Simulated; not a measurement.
The calculation used DFT PBE, scalar-relativistic, plane waves, PAW. Settings: cutoff 420 eV, Γ-centred meshes spaced at most about 0.3 Å⁻¹, and about 0.25 Å⁻¹ or finer for metals (2π included), Gaussian smearing. No spin polarisation in the final relaxations.

These are static total energies at zero pressure. All come from trial cells, and lower structures may exist.

**Question.** Order these relaxed structures of CaBW by energy, lowest first, with the energy over the lowest of them.
1.

```xyz
3
Lattice="3.6872 0.0000 0.0000 -1.8436 3.1932 0.0000 0.0000 0.0000 4.8549" Properties=species:S:1:pos:R:3 pbc="T T T"
Ca    0.0000    0.0000    0.0000
B     0.0000    2.1288    2.4274
W     1.8436    1.0644    2.4274
```

2.

```xyz
3
Lattice="3.1187 0.0000 0.0000 0.0000 3.1187 0.0000 0.0000 0.0000 5.2641" Properties=species:S:1:pos:R:3 pbc="T T T"
Ca    1.5593    1.5593    2.6321
B     1.5593    1.5593    0.0000
W     0.0000    0.0000    0.0000
```

3.

```xyz
6
Lattice="4.2309 0.0000 0.0000 0.0000 4.2309 0.0000 0.0000 0.0000 6.6362" Properties=species:S:1:pos:R:3 pbc="T T T"
Ca    0.0000    2.1155    0.9832
Ca    2.1155    0.0000    5.6531
B     0.0000    0.0000    3.3181
B     2.1155    2.1155    3.3181
W     2.1155    0.0000    2.8607
W     0.0000    2.1155    3.7755
```

4.

```xyz
6
Lattice="3.6796 0.0000 0.0000 -1.8398 3.1866 0.0000 0.0000 0.0000 9.7784" Properties=species:S:1:pos:R:3 pbc="T T T"
Ca    0.0000    0.0000    4.8892
Ca    0.0000    0.0000    0.0000
B     1.8398    1.0622    2.4446
B     0.0000    2.1244    7.3338
W     1.8398    1.0622    7.3338
W     0.0000    2.1244    2.4446
```

**Answer.** 2 (0 meV/atom), 3 (242 meV/atom), 1 (550 meV/atom), 4 (563 meV/atom). Forms: 2 P4/mmm; 3 P4/nmm; 1 P-6m2; 4 P6_3/mmc. Counting B atoms around Ca and W (those within 1.25 times the shortest such distance or 1.15 times the sum of covalent radii, 1.27 where that leaves under three; the shortest distance is added where it exceeds 1.18 times the sum of covalent radii): cell 2 has Ca 2, W 4; cell 3 has Ca 4 from 3.2 Å, W 4; cell 1 has Ca 6 from 3.2 Å, W 3; cell 4 has Ca 6 from 3.2 Å, W 3. Even the lowest lies +0.05 eV/atom against the elements.

For metals, differences of a few meV/atom aren't resolved. Spin–orbit coupling, which can matter for W, is left out. A magnetic state wasn't ruled out in cells without spin, among them P4/mmm, P-6m2. Cells relaxed within their symmetry can be saddle points. Some candidate types were left out of the draw beforehand, so a known form may be missing.

Timing: 4 of the runs behind this (PBE cell relaxation; inputs of 3 to 6 atoms) took 11 to 62 s of wall time each, on one thread of Intel Xeon 6975P-C (Granite Rapids). Launch command: `dft run input.yaml --threads 1 --pin off --max-ram 2560MiB --backend cpu --events-out ev --progress --plain --runs-dir out`. The hosts were shared, so the times are rough. The program was a development build.
